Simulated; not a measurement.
**Cold compression of LuBi (rocksalt type)**

```
CELL_PARAMETERS angstrom
0.00000 3.11773 3.11773
3.11773 0.00000 3.11773
3.11773 3.11773 0.00000
ATOMIC_POSITIONS crystal
Lu 0.00000 0.00000 0.00000
Bi 0.50000 0.50000 0.50000
```

The cell comes from a relaxation on PAW files under the same functional, begun from a prototype that needn't be the stable phase.

Its volume is scaled at fixed shape and fractional positions.

Level of theory: DFT with PBE, scalar-relativistic, in the program; a Γ-centred 11×11×11 k mesh, Fermi–Dirac smearing of 0.1 eV, no spin polarisation. LAPW: all electrons, basis error target 1 meV/atom; PAW: frozen-core files, cutoff 420 eV; crystal datasets: all electrons, by PAW datasets that the program makes for each cell; norm-conserving: pseudopotentials, cutoff 1361 eV.

Energies are extrapolated to zero smearing and count from the unscaled cell; pressure is positive in compression; gaps take the mesh and a band path. No temperature or zero-point motion is included.

Spin–orbit coupling is left out, which matters for the heavy atoms. The structure type is held throughout; the real material can change phase at far lower pressure.

```csv
V/V0,V (Å³/atom),P LAPW (GPa),ΔE LAPW (eV/atom),P PAW − LAPW (GPa),ΔE PAW − LAPW (meV/atom)
1.00,30.31,0.01,0.000,-0.01,0.0
0.92,27.88,5.47,0.039,-0.02,-0.2
0.84,25.46,13.82,0.180,-0.02,-0.4
0.76,23.03,26.8,0.480,-0.01,-0.6
0.68,20.61,47.5,1.030,-0.01,-0.7
0.60,18.18,?,1.985,-0.01,-0.8
0.52,15.76,141.2,3.627,0.01,-0.8
0.45,13.64,234.3,6.053,0.14,0.0
```

(1) Give the missing entry: row "0.60", column "P LAPW (GPa)".

(2) Fit the Vinet equation to the LAPW pressures over the whole range, with residuals weighted by 1/(|P| + 0.03·Pmax).

(3) From the table, what is the rise of the enthalpy H = E + pV up to the last row, and how stiff is the crystal between the last two rows?

(4) At the smallest volume, how far do crystal datasets and norm-conserving lie from LAPW in pressure?

(5) How do the Löwdin populations by LAPW change from the unscaled cell to the last row?

Results:

(1) 81.7.

(2) V0 = 30.34 Å³/atom, B0 = 51.7 GPa and B0′ = 4.75, and the fit misses no point by more than 3.6 GPa. A fit over so wide a range pins B0 less well than one near rest.

(3) ΔH = 6.053 eV + (234.3 GPa × 13.64 Å³ − 0.01 GPa × 30.31 Å³) × 0.006242 eV/(GPa·Å³) = 25.99 eV/atom, of which pV makes 77 %. The mean bulk modulus there is −ΔP/Δln V = 644 GPa.

(4) crystal datasets: 0.00 GPa; norm-conserving: -0.41 GPa, on a LAPW pressure of 234.3 GPa.

(5) Lu 5s 1.98 → 1.88, Lu 6s 0.53 → 0.41, Lu 5p 5.99 → 5.93, Lu 5d 2.05 → 3.95, Lu 4f 14.00 → 13.94, Bi 5s 1.98 → 1.93, Bi 6s 1.61 → 1.20, Bi 5p 5.99 → 5.96, Bi 6p 3.83 → 2.85, Bi 5d 9.98 → 9.92 electrons an atom. These are projections on the shells that the free atoms fill; 0.05 e a cell lies outside them at the start and 0.06 e at the end.

Cost: 18 timed runs behind this (inputs of 2 atoms) took 4.8 to 76 s of wall time each (median 19 s), on one thread of Arm Neoverse V1. Launch command: `dft run input.yaml --threads 1 --pin off --max-ram 2048MiB --backend cpu --events-out ev --progress --plain --runs-dir out`. The hosts were shared with other jobs. The program was a development build.
